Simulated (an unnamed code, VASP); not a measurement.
## Two plane-wave programs on Co5Si28 (an interface model)

```
CELL_PARAMETERS angstrom
3.84030 0.00000 0.00000
-1.92015 3.32579 0.00000
0.00000 0.00000 43.65541
ATOMIC_POSITIONS crystal
Si 0.33333 0.66667 0.99491
Si 0.66667 0.33333 0.01272
Si 0.66667 0.33333 0.06661
Si 0.00000 0.00000 0.08455
Si 0.00000 0.00000 0.13844
Si 0.33333 0.66667 0.15640
Si 0.33333 0.66667 0.21029
Si 0.66667 0.33333 0.22825
Si 0.66667 0.33333 0.28214
Si 0.00000 0.00000 0.30011
Si 0.00000 0.00000 0.35400
Si 0.33333 0.66667 0.37196
Si 0.33333 0.66667 0.42585
Si 0.66667 0.33333 0.44381
Si 0.66667 0.33333 0.49770
Si 0.00000 0.00000 0.51564
Si 0.00000 0.00000 0.56953
Si 0.33333 0.66667 0.58734
Si 0.33333 0.66667 0.64140
Si 0.00000 0.00000 0.66919
Si 0.66667 0.33333 0.70661
Si 0.33333 0.66667 0.73876
Si 0.00000 0.00000 0.77470
Si 0.66667 0.33333 0.80755
Si 0.33333 0.66667 0.84349
Si 0.00000 0.00000 0.87564
Si 0.66667 0.33333 0.91307
Si 0.33333 0.66667 0.94085
Co 0.66667 0.33333 0.65504
Co 0.00000 0.00000 0.72158
Co 0.33333 0.66667 0.79113
Co 0.66667 0.33333 0.86067
Co 0.00000 0.00000 0.92721
```

Alike in both runs: functional PBEsol; k mesh 8 × 8 × 1; occupations gaussian, width 0.05 eV; no spin polarisation.

The unnamed code relaxed the structure, and its values are those at the end. VASP's run is a single point on that final structure, the one shown.

|  | VASP | unnamed code |
| --- | --- | --- |
| version | VASP 6.6.1 | unnamed code |
| potentials or method | VASP PAW PBE potentials, release 64 (Si, Co) | scalar-relativistic, plane waves, PAW |
| plane-wave cutoff (eV) | 520 | 420 |
| valence electrons in the cell | 157 | 197 |

VASP gave:

- gap on the k mesh at the Fermi level (eV): none
- pressure (GPa): -0.6
- rms of the force components (eV/Å): 0.005

**Question.** Estimate the unnamed code's values.

**Answer.** gap on the k mesh at the Fermi level (eV): none; pressure (GPa): -0.7; rms of the force components (eV/Å): 0.002.

A gap of «none» marks a metal or a gap that the smearing closes. The two sets of potentials don't hold the same shells in valence.

Caveats: the PAW data sets were made with another functional, which shifts forces and pressure a little (VASP). Spin polarisation is off, so any magnetic state and its effect on volume and gap are missing.

Run times:

|  | unnamed code | VASP |
| --- | --- | --- |
| wall time | 143 s | not given |
| run on | 4 threads | 1 core |
| processor | Arm Neoverse V1 | Intel Xeon 6975P-C (Granite Rapids) |
| launch command | `dft run input.yaml --threads 4 --pin off --max-ram 11776MiB --backend cpu --events-out ev --progress --plain --runs-dir out` | `mpirun -np 1 vasp_std > vasp.out` |

Each run was timed once on a host shared with other jobs, which can slow it. The unnamed code's time covers its whole relaxation, of 7 steps. The unnamed code was a development build.
